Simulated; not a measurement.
An ordered 4-atom cell of CuLaS₂ on the rocksalt lattice (R-3m) was relaxed with 3 functionals in a plane-wave code, cell and atoms free, the symmetry of the start kept (meshes: PBE 6×6×6, r2SCAN 6×6×6, PBEsol 6×6×6). (Calculated; spin-unpolarised; the phase may be known or hypothetical.)

The PBE result:
```xyz
4
Lattice="2.0736 1.1972 5.6705 -2.0736 1.1972 5.6705 0.0000 -2.3944 5.6705" Properties=species:S:1:pos:R:3 pbc="T T T"
Cu    2.0736    1.1972    5.6705
La    0.0000    0.0000    8.5058
S     0.0000    0.0000    4.4163
S     0.0000    0.0000   12.5953
```

The symmetry is R-3m (No. 166, trigonal); conventional cell a = 4.147 Å, c = 17.012 Å, 21.12 Å³ an atom. Around Cu lie 6 S at 2.70 Å; around La lie 6 S at 2.87 Å; around S lie 3 Cu at 2.70 Å and 3 La at 2.87 Å.

(1) What lattice does PBEsol give?

(2) How does the cell change with r2SCAN?

(3) Held at the r2SCAN cell, what mean stress does PBE find, and does its sign point to its own minimum?

Answers

(1) a = 4.092 Å, c = 16.484 Å; the volume differs by -5.6 % from PBE's. Cu has 6 S at 2.64 Å; La has 6 S at 2.83 Å; S has 3 Cu at 2.64 Å and 3 La at 2.83 Å.

(2) a = 4.132 Å, c = 17.109 Å; the volume differs by -0.2 % from PBE's. Cu has 6 S at 2.70 Å; La has 6 S at 2.87 Å; S has 3 Cu at 2.70 Å and 3 La at 2.87 Å.

(3) Yes. PBE +0.20 GPa, and its relaxed volume is +0.2 % from r2SCAN's. Compression counts positive, so a positive stress asks for a larger cell.

Wall times with 4 atoms in the input: PBE band structure, 6.5 s; PBEsol relaxation, 13 s; PBE relaxation, 19 s; r2SCAN relaxation, 29 s. They ran on 2 threads (processor not recorded). The times give a sense of scale, and aren't a controlled comparison. The program was a development build.
